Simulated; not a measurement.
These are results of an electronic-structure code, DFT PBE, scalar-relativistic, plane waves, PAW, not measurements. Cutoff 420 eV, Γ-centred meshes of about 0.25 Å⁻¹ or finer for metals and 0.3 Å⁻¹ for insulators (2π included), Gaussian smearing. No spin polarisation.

Relaxed structures of SnGeP6, with energies over the first row. Coordination counts P atoms around Ge and Sn (those within 1.25 times the shortest such distance or 1.15 times the sum of covalent radii; a plus sign parts nearer from farther groups).

```csv
#,form,sites,V (Å³/atom),coordination,ΔE (meV/atom)
1,R3m,"Sn 3a; Ge 3a; P 9b, 9b",20.1,"Sn 3+3, Ge 3+3",0
2,P-3m1,"Sn 2d; Ge 2d; P 6i, 6i",23.1,"Sn 3+3, Ge 3",113
3,P3m1,"Sn 1a; Ge 1a; P 1a, 1c, 1b, 1a, 1b, 1b",23.3,"Sn 3, Ge 3",129
4,P3m1,"Sn 1b; Ge 1c; P 3d, 3d",26.0,"Sn 6+3, Ge 3",130
```

A further structure, relaxed alike:

Space group Cm (No. 8). a = 12.195 Å, b = 7.124 Å, c = 4.205 Å, α = 90.00°, β = 102.66°, γ = 90.00°
```tsv
atom	site	symmetry	x	y	z
Sn	2a	m	0.6777	0.0000	0.2853
Ge	2a	m	0.3185	0.0000	0.7864
P	4b	1	0.4296	0.7465	0.1247
P	4b	1	0.5717	0.7416	0.8708
P	2a	m	0.8290	0.0000	0.9236
P	2a	m	0.1722	0.0000	0.1077
```

Question: Where does it fall in the ranking, and at what energy?

Answer: It falls between rows 1 and 2, 94 meV/atom above row 1, with space group Cm (No. 8) and 22.3 Å³/atom. Counting P atoms around Ge and Sn, this cell has Sn 4, Ge 3+1 and row 1 has Sn 3+3, Ge 3+3. This cell and row 1 both hold P–P units of three or more atoms. Around Sn lie 3 P at 2.64–2.67 Å and 1 P at 2.90 Å; Ge has 3 P at 2.46–2.50 Å and 1 P at 3.02 Å; around P on a site of symmetry 1 lie 2 P at 2.20–2.23 Å and 1 Ge at 2.50 Å; around P on a second site of symmetry 1 lie 2 P at 2.22–2.23 Å and 1 Sn at 2.67 Å; 2 more sites not described.

The k mesh leaves some 4 meV/atom of noise in the energy of each metallic cell. No dispersion correction is applied, so the spacing and binding between layers, chains or molecules are poorly described (P3m1 at 23.3 Å³/atom), and this can change margins and order among such cells. With atoms moved at random, row 1 came back. Row 2, row 3, row 4 and the further cell had no clear such test and can be saddle points.

Wall-clock times, where recorded: PBE cell relaxation (5 runs, 8 to 16 atoms), 81 s to 8.1 min each on one thread; PBE phonon run, 3.7 min on 3 threads. They ran on Intel Xeon Platinum 8259CL (Skylake/Cascade Lake). Launch command of the longest: `dft run input.yaml --threads 1 --pin off --max-ram 2560MiB --backend cpu --events-out ev --progress --plain --runs-dir out`. The times give a sense of scale, and aren't a controlled comparison. The hosts were shared, and the program was a development build.
